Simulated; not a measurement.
# Mo2C: from a guess to a relaxed structure, part 2 of 2

The task: take a trial cell of Mo2C to zero force and stress.

DFT PBE, scalar-relativistic, plane waves, PAW. Earlier steps stand in the parts before.

**4. Spin check on a coarse mesh**

The input, input.yaml:

```yaml
crystal:
  lattice:
    - [2.7651332821, 0.0, 0.0]
    - [-1.3825666411, 2.3946756672, 0.0]
    - [0.0, 0.0, 6.7447804258]
  atoms:
    - { symbol: Mo, position: [0.0, 0.0, 0.2180413926], spin: 1.0 }
    - { symbol: Mo, position: [0.0, 0.0, 0.7819586074], spin: 1.0 }
    - { symbol: C, position: [0.0, 0.0, 0.5] }
basis:
  ecutwfc: 420
kpoints:
  mp_grid: { grid: [6, 6, 4] }
hamiltonian:
  xc: pbe
scf:
  occupations: { method: gaussian, width: 0.1 }
  lower_state_search: "off"
output:
  forces: true
  stress: true
  eigenvalues: true
  populations: true
magnetization:
  spin_polarized: true
```

Started as:

```sh
dft run input.yaml --threads 1 --pin off --max-ram 2560MiB --backend cpu --events-out ev --progress --plain --runs-dir out
```

Standard output, cut to the lines that bear on the results:

```text
[...]
SCF converged after 17 iterations
Magnetization: -0.0000 μB (16.0000 up, 16.0000 down)
Absolute magnetization: 0.0000 μB (∫|ρ↑−ρ↓|, with the PAW one-centre terms)
Spin contamination: 0.0000 ħ² per cell (⟨S²⟩ above its minimum at these occupations)
Per-site moments (μB) at R_I (Å): [(-8.796501706200835e-8, 0.7844714196319057), (-8.796501713028659e-8, 0.7844714196319057), (-6.381660688911891e-7, 0.7844714196319057)]
Free energy (F): -10158.508050 eV
[...]
E sigma→0 (E₀):  -10158.502375 eV
Entropy (-TS):   -0.011350 eV (-3.783 meV/atom)
Fermi energy:    15.469020 eV
[...]
--- Forces (eV/Å), atoms counted from 1 ---
  atom   1  Mo     0.00000000    -0.00000000    -0.02386006
  atom   2  Mo     0.00000000    -0.00000000     0.02386006
  atom   3  C      0.00000000    -0.00000000     0.00000000
[...]
--- Stress (GPa, compression-positive) ---
       -0.113504      -0.000000       0.000000
        0.000000      -0.113504       0.000000
        0.000000       0.000000       0.353827
  P = ⅓ Tr σ = 0.0423 GPa (0.423 kbar)
--- Band table (eV; the first three rows and the last of 42) ---
  k-point 0 ↑: bands = ["-45.3567", "-45.3316", "-19.8177", "-19.5419", "-18.7157", "-18.7157", "-18.6952", "-18.6952", "4.0429", "10.3001", "11.1198", "11.7621", "12.8814", "15.0274", "15.0274", "15.2204", "15.2204", "15.9361", "15.9361", "18.1160", "18.1160"]
[...]
--- Löwdin populations: 3 sites ---
  site symbol       q [e]    m [muB]
     0     Mo     13.8366    -0.0000
     1     Mo     13.8366    -0.0000
     2      C      4.2019    -0.0000
  spilling = 0.003902 (of n_electrons = 32.000000)
```

It took 2.1 s on 1 thread of Intel Xeon 6975P-C (Granite Rapids), shared host; peak memory 0.33 GiB.

Per atom:

```csv
atom,Löwdin electrons
Mo1,13.84
Mo2,13.84
C3,4.20
```

The same cell is solved with trial moments on Mo. The largest site moment that stays is 0.00 μB and the cell's total 0.00 μB. The workflow keeps spin only above 0.25 μB on a site, so the next run goes without spin.

**5. Final relaxation**

The end of the coarse run is made exact in the group found at a tolerance of 0.06 Å and reduced to its primitive cell.

The input, input.yaml:

```yaml
crystal:
  lattice:
    - [2.7651332821, 0.0, 0.0]
    - [-1.3825666411, 2.3946756672, 0.0]
    - [0.0, 0.0, 6.7447804258]
  atoms:
    - { symbol: Mo, position: [0.0, 0.0, 0.2180413926] }
    - { symbol: Mo, position: [0.0, 0.0, 0.7819586074] }
    - { symbol: C, position: [0.0, 0.0, 0.5] }
basis:
  ecutwfc: 420
kpoints:
  mp_grid: { grid: [18, 18, 8] }
hamiltonian:
  xc: pbe
scf:
  occupations: { method: gaussian, width: 0.1 }
output:
  forces: true
  stress: true
  eigenvalues: true
relax:
  adjacent_minimum: "off"
  f_tol: 0.01
  max_steps: 80
  cell: { stress_tol: 0.05 }
```

Started as:

```sh
dft run input.yaml --threads 1 --pin off --max-ram 2560MiB --backend cpu --events-out ev --progress --plain --runs-dir out
```

Standard output:

```text
Warning: RAYON_NUM_THREADS=1 ignored (pool sized by the plan → 1); use --threads N
[... 9 set-up lines as earlier in the session ...]
Crystal: 3 atoms, lattice volume = 44.661 Å³
Basis set: ecut = 420 eV, 863 PW (Γ), exchange–correlation on 40×40×96 points (8 copies of the dense FFT grid, shifted against one another)
Bands: 20, of which v1, the nominal top of the filled ones, is band 16 counted from 1 (15 counted from 0)
[... 1 set-up line as earlier in the session ...]
Space group: P6/mmm (ITA 191), of the structure as read, at distance tolerance 3.5e-5 Å
k-points: 185 of 2592
[... 8 set-up lines as earlier in the session ...]
SCF iter   1: F=—  HF=-10158.476124 eV  |F-HF|=—  |Δ(HF+E_count)|=         —  Δρ=6.10e-3  dr2=2.08e-2  ethr=1.77e-3  ⟨swp⟩=5.0  Hψ=16321  notcnv=0
preconditioner: auto → none  [metal: Δε(μ)=0.013 eV  Ē_g=4.978 eV  σ=0.100 eV  W_gap=0.07  n_scr=4 (ndim 8)  ℏωp=22.2 eV  f_vac=0.000  D(μ)=2.61/eV (n_scr^D=36)  sad-step TF]
SCF iter   2: F=—  HF=-10158.475697 eV  |F-HF|=—  |Δ(HF+E_count)|=   4.27e-4  Δρ=3.89e-3  dr2=1.57e-2  ethr=6.51e-5  ⟨swp⟩=1.1  Hψ=5264  notcnv=0
SCF iter   3: F=—  HF=-10158.479275 eV  |F-HF|=—  |Δ(HF+E_count)|=   3.58e-3  Δρ=3.88e-3  dr2=4.62e-2  ethr=4.90e-5  ⟨swp⟩=2.0  Hψ=5539  notcnv=0  recentre
SCF iter   4: F=—  HF=-10158.474453 eV  |F-HF|=—  |Δ(HF+E_count)|=   4.82e-3  Δρ=5.38e-4  dr2=2.71e-4  ethr=4.90e-5  ⟨swp⟩=2.0  Hψ=4980  notcnv=0
SCF iter   5: F=—  HF=-10158.474443 eV  |F-HF|=—  |Δ(HF+E_count)|=   9.42e-6  Δρ=1.22e-4  dr2=3.08e-6  ethr=8.46e-7  ⟨swp⟩=2.0  Hψ=5133  notcnv=0
SCF iter   6: F=—  HF=-10158.474446 eV  |F-HF|=—  |Δ(HF+E_count)|=   2.72e-6  Δρ=2.16e-5  dr2=9.23e-8  ethr=3.13e-10  ⟨swp⟩=4.2  Hψ=18185  notcnv=0
SCF iter   7: F=-10158.474446 eV  HF=-10158.474446 eV  |F-HF|=1.46e-9  |Δ(HF+E_count)|=   5.27e-8  Δρ=3.51e-6  dr2=1.86e-9  ethr=2.89e-10  ⟨swp⟩=2.3  Hψ=12371  notcnv=0
SCF 1 converged in 7 iterations: F = -10158.474446 eV  dr2 = 1.86e-9
relax step   1: F+E_penalty+E_count = -10158.47444587 eV  Δ(F+E_penalty+E_count) = +0.000e0 eV  max|allowed force component| = 1.470e-1 eV/Å  Δτ_max = 0.0000 Å  P = +0.606 GPa  Ω = 44.661 Å³  (7 SCF iters, dr2 threshold 1.00e-7 eV, accepted)
Crystal: 3 atoms, lattice volume = 44.512 Å³
Basis set: ecut = 420 eV, 875 PW (Γ), exchange–correlation on 40×40×96 points (8 copies of the dense FFT grid, shifted against one another)
[... 2 set-up lines as earlier in the session ...]
iter 1 solved again at ethr=2.40e-5 eV; its pass at ethr=3.10e-3 eV (dr2=7.67e-3 eV) is discarded
SCF iter   1: F=—  HF=-10158.477982 eV  |F-HF|=—  |Δ(HF+E_count)|=         —  Δρ=4.25e-3  dr2=8.11e-3  ethr=2.40e-5  ⟨swp⟩=1.1  Hψ=21250  notcnv=0
preconditioner: auto → none  [metal: Δε(μ)=0.012 eV  Ē_g=4.960 eV  σ=0.100 eV  W_gap=0.07  n_scr=4 (ndim 8)  ℏωp=22.3 eV  f_vac=0.000  D(μ)=2.50/eV (n_scr^D=24)]
SCF iter   2: F=—  HF=-10158.477425 eV  |F-HF|=—  |Δ(HF+E_count)|=   5.57e-4  Δρ=1.99e-3  dr2=5.11e-3  ethr=2.40e-5  ⟨swp⟩=2.0  Hψ=5040  notcnv=0
SCF iter   3: F=—  HF=-10158.476893 eV  |F-HF|=—  |Δ(HF+E_count)|=   5.32e-4  Δρ=1.43e-3  dr2=7.33e-4  ethr=1.60e-5  ⟨swp⟩=2.0  Hψ=4923  notcnv=0
SCF iter   4: F=—  HF=-10158.476846 eV  |F-HF|=—  |Δ(HF+E_count)|=   4.65e-5  Δρ=4.83e-4  dr2=4.58e-5  ethr=2.29e-6  ⟨swp⟩=1.9  Hψ=4305  notcnv=0
SCF iter   5: F=—  HF=-10158.476846 eV  |F-HF|=—  |Δ(HF+E_count)|=   2.19e-7  Δρ=1.01e-4  dr2=1.21e-6  ethr=1.43e-7  ⟨swp⟩=2.0  Hψ=4489  notcnv=0
SCF iter   6: F=-10158.476847 eV  HF=-10158.476847 eV  |F-HF|=8.35e-10  |Δ(HF+E_count)|=   3.39e-7  Δρ=1.19e-5  dr2=2.21e-8  ethr=9.37e-10  ⟨swp⟩=5.3  Hψ=15299  notcnv=0
SCF 2 converged in 6 iterations: F = -10158.476847 eV  dr2 = 2.21e-8
relax step   2: F+E_penalty+E_count = -10158.47684670 eV  Δ(F+E_penalty+E_count) = -2.401e-3 eV  max|allowed force component| = 5.971e-2 eV/Å  Δτ_max = 0.0252 Å  P = -0.133 GPa  Ω = 44.512 Å³  energy of the carried Pulay correction = +1.317e-4 eV  (6 SCF iters, dr2 threshold 3.00e-7 eV, accepted)
Crystal: 3 atoms, lattice volume = 44.610 Å³
iter 1 solved again at ethr=3.21e-6 eV; its pass at ethr=3.10e-3 eV (dr2=1.03e-3 eV) is discarded
SCF iter   1: F=—  HF=-10158.477490 eV  |F-HF|=—  |Δ(HF+E_count)|=         —  Δρ=1.45e-3  dr2=1.11e-3  ethr=3.21e-6  ⟨swp⟩=2.0  Hψ=20941  notcnv=0
preconditioner: auto → none  [metal: Δε(μ)=0.012 eV  Ē_g=4.962 eV  σ=0.100 eV  W_gap=0.07  n_scr=4 (ndim 8)  ℏωp=22.2 eV  f_vac=0.000  D(μ)=2.52/eV (n_scr^D=24)]
SCF iter   2: F=—  HF=-10158.477427 eV  |F-HF|=—  |Δ(HF+E_count)|=   6.30e-5  Δρ=7.01e-4  dr2=7.50e-4  ethr=3.21e-6  ⟨swp⟩=2.0  Hψ=5119  notcnv=0
SCF iter   3: F=—  HF=-10158.477347 eV  |F-HF|=—  |Δ(HF+E_count)|=   8.04e-5  Δρ=4.93e-4  dr2=7.65e-5  ethr=2.34e-6  ⟨swp⟩=2.0  Hψ=4988  notcnv=0
SCF iter   4: F=—  HF=-10158.477341 eV  |F-HF|=—  |Δ(HF+E_count)|=   6.04e-6  Δρ=1.46e-4  dr2=2.82e-6  ethr=2.39e-7  ⟨swp⟩=2.2  Hψ=5247  notcnv=0
iter 5 did not close the SCF: its close was put off for the readings that it lacked (scf_convergence_deferred on its scf_iter line)
SCF iter   5: F=-10158.477341 eV  HF=-10158.477341 eV  |F-HF|=1.66e-8  |Δ(HF+E_count)|=   2.73e-7  Δρ=2.56e-5  dr2=6.50e-8  ethr=8.80e-9  ⟨swp⟩=2.0  Hψ=5048  notcnv=0
SCF iter   6: F=-10158.477341 eV  HF=-10158.477341 eV  |F-HF|=1.25e-9  |Δ(HF+E_count)|=   2.71e-8  Δρ=3.42e-6  dr2=3.19e-9  ethr=2.03e-10  ⟨swp⟩=2.0  Hψ=12208  notcnv=0
SCF 3 converged in 6 iterations: F = -10158.477341 eV  dr2 = 3.19e-9
relax step   3: F+E_penalty+E_count = -10158.47734098 eV  Δ(F+E_penalty+E_count) = -4.943e-4 eV  max|allowed force component| = 4.855e-3 eV/Å  Δτ_max = 0.0087 Å  P = -0.092 GPa  Ω = 44.610 Å³  energy of the carried Pulay correction = +4.523e-5 eV  (6 SCF iters, dr2 threshold 2.23e-7 eV, accepted)
Crystal: 3 atoms, lattice volume = 44.556 Å³
iter 1 solved again at ethr=1.22e-7 eV; its pass at ethr=3.10e-3 eV (dr2=3.89e-5 eV) is discarded
SCF iter   1: F=—  HF=-10158.477390 eV  |F-HF|=—  |Δ(HF+E_count)|=         —  Δρ=2.30e-4  dr2=4.39e-5  ethr=1.22e-7  ⟨swp⟩=2.0  Hψ=20577  notcnv=0
preconditioner: auto → none  [metal: Δε(μ)=0.013 eV  Ē_g=4.967 eV  σ=0.100 eV  W_gap=0.07  n_scr=4 (ndim 8)  ℏωp=22.3 eV  f_vac=0.000  D(μ)=2.51/eV (n_scr^D=24)]
SCF iter   2: F=—  HF=-10158.477386 eV  |F-HF|=—  |Δ(HF+E_count)|=   3.92e-6  Δρ=6.25e-5  dr2=3.38e-6  ethr=1.22e-7  ⟨swp⟩=2.0  Hψ=4890  notcnv=0
SCF iter   3: F=—  HF=-10158.477385 eV  |F-HF|=—  |Δ(HF+E_count)|=   6.12e-7  Δρ=4.05e-5  dr2=2.27e-6  ethr=1.06e-8  ⟨swp⟩=2.0  Hψ=5117  notcnv=0
SCF iter   4: F=—  HF=-10158.477385 eV  |F-HF|=—  |Δ(HF+E_count)|=   2.04e-7  Δρ=1.80e-5  dr2=4.69e-8  ethr=7.09e-9  ⟨swp⟩=2.1  Hψ=4737  notcnv=0
iter 5 did not close the SCF: its close was put off for the readings that it lacked (scf_convergence_deferred on its scf_iter line)
SCF iter   5: F=-10158.477385 eV  HF=-10158.477385 eV  |F-HF|=1.21e-9  |Δ(HF+E_count)|=   8.35e-9  Δρ=5.11e-6  dr2=3.70e-9  ethr=1.47e-10  ⟨swp⟩=2.2  Hψ=5720  notcnv=0
SCF iter   6: F=-10158.477385 eV  HF=-10158.477385 eV  |F-HF|=7.46e-11  |Δ(HF+E_count)|=   1.96e-9  Δρ=9.56e-7  dr2=1.02e-10  ethr=1.16e-11  ⟨swp⟩=2.0  Hψ=11512  notcnv=0
SCF 4 converged in 6 iterations: F = -10158.477385 eV  dr2 = 1.02e-10
relax step   4: F+E_penalty+E_count = -10158.47738514 eV  Δ(F+E_penalty+E_count) = -4.416e-5 eV  max|allowed force component| = 1.728e-2 eV/Å  Δτ_max = 0.0007 Å  P = +0.120 GPa  Ω = 44.556 Å³  energy of the carried Pulay correction = +9.309e-5 eV  (6 SCF iters, dr2 threshold 2.47e-8 eV, rejected (line search))
Crystal: 3 atoms, lattice volume = 44.567 Å³
iter 1 solved again at ethr=7.49e-7 eV; its pass at ethr=3.10e-3 eV (dr2=2.40e-4 eV) is discarded
SCF iter   1: F=—  HF=-10158.477414 eV  |F-HF|=—  |Δ(HF+E_count)|=         —  Δρ=4.19e-4  dr2=2.43e-4  ethr=7.49e-7  ⟨swp⟩=1.0  Hψ=17560  notcnv=0
preconditioner: auto → none  [metal: Δε(μ)=0.012 eV  Ē_g=4.963 eV  σ=0.100 eV  W_gap=0.07  n_scr=4 (ndim 8)  ℏωp=22.2 eV  f_vac=0.000  D(μ)=2.51/eV (n_scr^D=24)]
SCF iter   2: F=—  HF=-10158.477400 eV  |F-HF|=—  |Δ(HF+E_count)|=   1.38e-5  Δρ=1.57e-4  dr2=7.65e-5  ethr=7.49e-7  ⟨swp⟩=2.0  Hψ=4758  notcnv=0
SCF iter   3: F=—  HF=-10158.477392 eV  |F-HF|=—  |Δ(HF+E_count)|=   8.50e-6  Δρ=6.86e-5  dr2=6.62e-6  ethr=2.39e-7  ⟨swp⟩=2.0  Hψ=4843  notcnv=0
SCF iter   4: F=—  HF=-10158.477391 eV  |F-HF|=—  |Δ(HF+E_count)|=   9.78e-7  Δρ=2.12e-5  dr2=1.86e-7  ethr=2.07e-8  ⟨swp⟩=1.9  Hψ=4318  notcnv=0
SCF iter   5: F=—  HF=-10158.477392 eV  |F-HF|=—  |Δ(HF+E_count)|=   1.12e-6  Δρ=4.55e-6  dr2=7.90e-9  ethr=5.81e-10  ⟨swp⟩=2.0  Hψ=4754  notcnv=0
SCF iter   6: F=—  HF=-10158.477392 eV  |F-HF|=—  |Δ(HF+E_count)|=   1.98e-9  Δρ=7.71e-7  dr2=8.23e-11  ethr=2.47e-11  ⟨swp⟩=2.0  Hψ=5121  notcnv=0
SCF iter   7: F=-10158.477392 eV  HF=-10158.477392 eV  |F-HF|=0.00e0  |Δ(HF+E_count)|=  1.04e-10  Δρ=7.43e-8  dr2=2.45e-12  ethr=1.00e-12  ⟨swp⟩=5.5  Hψ=15238  notcnv=0
SCF 5 converged in 7 iterations: F = -10158.477392 eV  dr2 = 2.45e-12
relax step   5: F+E_penalty+E_count = -10158.47739189 eV  Δ(F+E_penalty+E_count) = -5.091e-5 eV  max|allowed force component| = 3.437e-3 eV/Å  Δτ_max = 0.0010 Å  P = +0.007 GPa  Ω = 44.567 Å³  energy of the carried Pulay correction = +8.297e-5 eV  (7 SCF iters, accepted)
Basis set: ecut = 420 eV, 863 PW (Γ), exchange–correlation on 40×40×90 points (8 copies of the dense FFT grid, shifted against one another)
[... 1 set-up line as earlier in the session ...]
iter 1 solved again at ethr=1.51e-7 eV; its pass at ethr=3.10e-3 eV (dr2=4.84e-5 eV) is discarded
SCF iter   1: F=—  HF=-10158.477299 eV  |F-HF|=—  |Δ(HF+E_count)|=         —  Δρ=7.96e-5  dr2=9.16e-8  ethr=1.51e-7  ⟨swp⟩=2.9  Hψ=24943  notcnv=0
preconditioner: auto → none  [metal: Δε(μ)=0.012 eV  Ē_g=4.964 eV  σ=0.100 eV  W_gap=0.06  n_scr=4 (ndim 8)  ℏωp=22.2 eV  f_vac=0.000  D(μ)=2.51/eV (n_scr^D=24)]
SCF iter   2: F=—  HF=-10158.477285 eV  |F-HF|=—  |Δ(HF+E_count)|=   1.43e-5  Δρ=4.00e-5  dr2=2.25e-8  ethr=2.86e-10  ⟨swp⟩=2.1  Hψ=6299  notcnv=0
SCF iter   3: F=—  HF=-10158.477287 eV  |F-HF|=—  |Δ(HF+E_count)|=   2.21e-6  Δρ=2.58e-6  dr2=7.47e-9  ethr=7.03e-11  ⟨swp⟩=2.0  Hψ=5084  notcnv=0
SCF iter   4: F=—  HF=-10158.477287 eV  |F-HF|=—  |Δ(HF+E_count)|=   3.46e-9  Δρ=7.94e-7  dr2=1.32e-9  ethr=2.33e-11  ⟨swp⟩=2.0  Hψ=4915  notcnv=0
iter 5 did not close the SCF: its close was put off for the readings that it lacked (scf_convergence_deferred on its scf_iter line)
SCF iter   5: F=-10158.477287 eV  HF=-10158.477287 eV  |F-HF|=3.64e-12  |Δ(HF+E_count)|=  8.19e-11  Δρ=2.37e-7  dr2=2.96e-11  ethr=4.12e-12  ⟨swp⟩=2.2  Hψ=4740  notcnv=0
SCF iter   6: F=-10158.477287 eV  HF=-10158.477287 eV  |F-HF|=5.46e-12  |Δ(HF+E_count)|=  1.64e-11  Δρ=6.43e-8  dr2=1.33e-12  ethr=1.00e-12  ⟨swp⟩=4.1  Hψ=15615  notcnv=0
SCF 6 converged in 6 iterations: F = -10158.477287 eV  dr2 = 1.33e-12
relax step   6: F+E_penalty+E_count = -10158.47728728 eV  Δ(F+E_penalty+E_count) = +1.046e-4 eV  max|allowed force component| = 3.528e-3 eV/Å  Δτ_max = 0.0000 Å  P = +0.004 GPa  Ω = 44.567 Å³  stress off target by 3.89e-2 GPa  SCF on the basis re-selected at this cell (its energy is not comparable with the rows above)  (6 SCF iters)
basis re-selected at this cell: Δ(F+E_penalty+E_count) = +1.046e-4 eV, ΔP = -0.003 GPa vs the last step (what re-selecting the basis moved, of the pressure what is left beyond the Pulay correction that the steps carried, after the strain that the cell walked since its last selection, with what the two solves' SCF thresholds leave and, on support functions, any second-order correction that the steps lacked; it is no measure of the basis error at this ecutwfc). The dense FFT grid was sized anew with the basis: this SCF ran on 20×20×45 points, the steps before it on 20×20×48, so part of this shift can come from that change (see relax.cell in the input reference). This SCF's stress stands 3.89e-2 GPa from its target on what of the cell is left free (relax.cell.stress_tol is 5.00e-2 GPa) and its largest allowed force component is 3.53e-3 eV/Å (relax.f_tol is 1.00e-2 eV/Å): within both
SCF converged after 6 iterations
Free energy (F): -10158.477287 eV
Harris-Foulkes:  -10158.477287 eV  (|F-HF|=5.46e-12)
Internal energy: -10158.464716 eV  (E = F + TS)
E sigma→0 (E₀):  -10158.471001 eV
Entropy (-TS):   -0.012572 eV (-4.191 meV/atom)
Fermi energy:    15.461742 eV
--- Per-component energies (eV) ---
  E_band       = -218.916969
  E_kinetic    = 964.695545
  E_local      = -2120.527647  (includes V_loc(G=0)·N_el)
  E_nonlocal   = 316.893953
  E_hartree    = 713.969935
  E_xc         = -411.764907
  E_vxc        = -513.159509  (∫ρ·V_xc dr)
  E_paw        = -6501.756650  (= ΣΔE_a)
  E_vpaw       = -294.759298  (= ΣTr[D̂ρ^β])
  E_aug_tail   = 0.000098  (compensation charges beyond the density's cutoff)
  E_ewald      = -3119.975042
  E_smearing   = -0.012572  (= −TS)
  E_closure    = -0.000000  (closes the sum)
  Σ components = -10158.477287   (vs F -10158.477287, Δ=0.00e0)
--- Forces (eV/Å), atoms counted from 1 ---
  atom   1  Mo    -0.00000000     0.00000000     0.00352750
  atom   2  Mo     0.00000000    -0.00000000    -0.00352750
  atom   3  C      0.00000000     0.00000000     0.00000000
  max |Σ_I F_I| component: 8.67e-19 eV/Å
--- Stress (GPa, compression-positive) ---
        0.024844       0.000000       0.000000
        0.000000       0.024844       0.000000
        0.000000       0.000000      -0.038901
  P = ⅓ Tr σ = 0.0036 GPa (0.036 kbar)
--- Band table (eV; the first three rows and the last of 185) ---
  k-point 0: bands = ["-45.3373", "-45.3054", "-19.8288", "-19.5024", "-18.7067", "-18.7067", "-18.6815", "-18.6815", "4.1000", "10.3111", "11.2101", "11.8405", "12.9175", "15.0529", "15.0529", "15.2743", "15.2743", "15.9092", "15.9092", "18.1547"]
  k-point 1: bands = ["-45.3373", "-45.3054", "-19.8259", "-19.5054", "-18.7065", "-18.7065", "-18.6818", "-18.6818", "4.1289", "10.2300", "11.2086", "11.4710", "13.4428", "15.0562", "15.0562", "15.2706", "15.2706", "15.9496", "15.9496", "18.0376"]
  k-point 2: bands = ["-45.3373", "-45.3055", "-19.8189", "-19.5130", "-18.7058", "-18.7058", "-18.6825", "-18.6825", "4.2013", "9.9725", "11.0962", "11.2049", "14.2728", "15.0649", "15.0649", "15.2613", "15.2613", "16.0618", "16.0618", "17.7628"]
  k-point 184: bands = ["-45.1260", "-45.0964", "-19.5886", "-19.5367", "-19.5367", "-19.5039", "-19.5039", "-19.3272", "7.3424", "11.7349", "11.7721", "11.7721", "13.1498", "13.1498", "14.6501", "14.6501", "15.1938", "15.1938", "18.8394", "18.8394"]
--- Relaxed structure (5 steps of the walk, 4 accepted, 1 SCFs on fresh bases) ---
  F+E_penalty+E_count = -10158.47728728 eV   max|allowed force component| = 3.528e-3 eV/Å   (the final SCF, on the basis selected at the relaxed cell)
  cell:  # Å, volume = 44.5673 Å³
    - [2.7729924003323965, 2.894962306728219e-11, 0.0]
    - [-1.3864962001912693, 2.4014818631745682, 0.0]
    - [0.0, 0.0, 6.6925018568901145]
  atoms:
    - { symbol: Mo, position: [2.2934499769061605e-36, 5.236030159557505e-38, 0.21544713423602654] }
    - { symbol: Mo, position: [2.2934499769061605e-36, 5.236030159557505e-38, 0.7845528657639734] }
    - { symbol: C, position: [-4.586899953812321e-36, -1.0472060319115007e-37, 0.5000000000000001] }
```

Run time: 26 s. Hardware: 1 thread of Intel Xeon 6975P-C (Granite Rapids), shared host; peak memory 0.47 GiB.

Relaxation path:

| step | energy from step 1 (eV/cell) | largest force component (eV/Å) | pressure (GPa) | volume (Å³) |
| --- | --- | --- | --- | --- |
| 1 | 0.0000 | 0.1470 | 0.61 | 44.66 |
| 2 | -0.0024 | 0.0597 | -0.13 | 44.51 |
| 3 | -0.0029 | 0.0049 | -0.09 | 44.61 |
| 4 | -0.0029 | 0.0173 | 0.12 | 44.56 |
| 5 | -0.0029 | 0.0034 | 0.01 | 44.57 |
| 6 | -0.0028 | 0.0035 | 0.00 | 44.57 |

Step 1 is the start. Step 6 repeats the geometry before it on a plane-wave basis chosen anew for that cell, so its energy need not be comparable with the rows above. Step 4 was tried and not accepted.

|  | before | after | change |
| --- | --- | --- | --- |
| a (Å) | 2.765 | 2.773 | +0.3 % |
| b (Å) | 2.765 | 2.773 | +0.3 % |
| c (Å) | 6.745 | 6.693 | -0.8 % |
| volume (Å³/atom) | 14.89 | 14.86 | -0.2 % |
| shortest distance (Å) | 1.902 | 1.904 | +0.1 % |
| space group (0.01 Å) | P6/mmm | P6/mmm | same |

Forces and stress were held to the start's 24 operations: a distortion of lower symmetry was not tested.

**6. Summary of results**

The summary covers parts 1 to 2. Changes of volume or cell count from the first structure of part 1.

| quantity | value |
| --- | --- |
| symmetry at the end (tolerance 0.05 Å) | space group P6/mmm (No. 191) |
| conventional cell | a = 2.773 Å, b = 2.773 Å, c = 6.693 Å, α = 90.00°, β = 90.00°, γ = 120.00° |
| volume | 14.86 Å³/atom |
| energy over the elements | +1.51 eV/atom |
| gap on the mesh | none (metal) |

What this shows: The space group P6/mmm (No. 191) is kept, and the volume per atom shrinks by 20.8 % from the first guess. With a positive formation energy it can't be a ground state. No finished test with a distortion of lower symmetry is shown, so the end may be a saddle point. Other magnetic orders were not searched.
